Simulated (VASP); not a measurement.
Li3AlH6: electric field gradients with r2SCAN

Li3AlH6:

```xyz
20
Lattice="4.0085 2.3143 3.1517 -4.0085 2.3143 3.1517 0.0000 -4.6286 3.1517" Properties=species:S:1:pos:R:3 pbc="T T T"
Li   -0.7278   -2.7627    5.1129
Li    2.7565    0.7511    5.1129
Li   -2.0287    2.0116    5.1129
Li    0.7278    2.7627    4.3421
Li   -2.7565   -0.7511    4.3421
Li    2.0287   -2.0116    4.3421
Al    0.0000    0.0000    4.7275
Al    0.0000    0.0000    0.0000
H     0.8258   -3.5124    4.2110
H     2.6289    2.4714    4.2110
H    -3.4547    1.0410    4.2110
H    -0.8258    3.5124    5.2440
H    -2.6289   -2.4714    5.2440
H     3.4547   -1.0410    5.2440
H    -0.8940   -1.1707    3.7834
H     1.4608   -0.1889    3.7834
H    -0.5669    1.3595    3.7834
H     0.8940    1.1707    5.6716
H    -1.4608    0.1889    5.6716
H     0.5669   -1.3595    5.6716
```

The cell comes from a database or a generator and needn't be the stable form of this composition.

- Program: VASP 6.6.1
- Task: electric field gradients
- Functional: r2SCAN
- Potentials or basis: VASP PAW PBE potentials, release 64 (Li_sv, Al, H)
- Cutoff: 520 eV
- k mesh: 5 × 5 × 5
- Occupations: fermi-dirac, width 0.02 eV
- Spin: no spin polarisation
- Dipole correction: no
- Further INCAR settings: LREAL = Auto; ALGO = Normal; EDIFF = 1e-08; NBANDS = 34

| Quantity | Value |
| --- | --- |
| Largest force | 0.108 eV/Å |
| Band gap on the k mesh | 4.33 eV, indirect (least direct gap 4.44 eV) |

Forces in eV/Å, atoms in the order of the input:
```
Li  -0.037 -0.021 -0.012
Li   0.036 -0.022 -0.012
Li   0.001  0.042 -0.012
Li   0.037  0.021  0.012
Li  -0.036  0.022  0.012
Li  -0.001 -0.042  0.012
Al   0.000  0.000  0.000
Al   0.000  0.000  0.000
H   -0.050 -0.073 -0.061
H    0.088 -0.007 -0.061
H   -0.038  0.080 -0.061
H    0.050  0.073  0.061
H   -0.088  0.007  0.061
H    0.038 -0.080  0.061
H    0.049  0.069  0.055
H   -0.085  0.008  0.055
H    0.036 -0.077  0.055
H   -0.049 -0.069 -0.055
H    0.085 -0.008 -0.055
H   -0.036  0.077 -0.055
```

Levels at points of the mesh, in eV from the valence-band top:
```
           k point  band 14  band 15  band 16  band 17  band 18  band 19  band 20  band 21  band 22  band 23
(0.00, 0.00, 0.00)    -2.07    -2.07    -1.91    -1.19    -1.19     4.33     5.33     5.33     5.33     5.72
```

Electric field gradients, principal values (V/Å²):
| atom | Vxx | Vyy | Vzz |
| --- | --- | --- | --- |
| 1 Li | 0.018 | 0.289 | -0.307 |
| 2 Li | 0.018 | 0.289 | -0.307 |
| 3 Li | 0.018 | 0.289 | -0.307 |
| 4 Li | 0.018 | 0.289 | -0.307 |
| 5 Li | 0.018 | 0.289 | -0.307 |
| 6 Li | 0.018 | 0.289 | -0.307 |
| 7 Al | -3.824 | -3.824 | 7.647 |
| 8 Al | 2.310 | 2.310 | -4.620 |
| 9 H | -2.290 | -3.728 | 6.018 |
| 10 H | -2.290 | -3.728 | 6.018 |
| 11 H | -2.290 | -3.728 | 6.018 |
| 12 H | -2.290 | -3.728 | 6.018 |
| 13 H | -2.290 | -3.728 | 6.018 |
| 14 H | -2.290 | -3.728 | 6.018 |
| 15 H | -2.644 | -3.342 | 5.986 |
| 16 H | -2.644 | -3.342 | 5.986 |
| 17 H | -2.644 | -3.342 | 5.986 |
| 18 H | -2.644 | -3.342 | 5.986 |
| 19 H | -2.644 | -3.342 | 5.986 |
| 20 H | -2.644 | -3.342 | 5.986 |

Run time: 12 min on 1 thread of Intel(R) Xeon(R) Platinum 8488C (Sapphire Rapids), with other jobs on the host, peak memory 0.33 GiB.

Caveat: the PAW data sets were made with another functional, which shifts forces and pressure a little; an odd mesh through Γ misses points on the zone boundary, where band edges often lie.
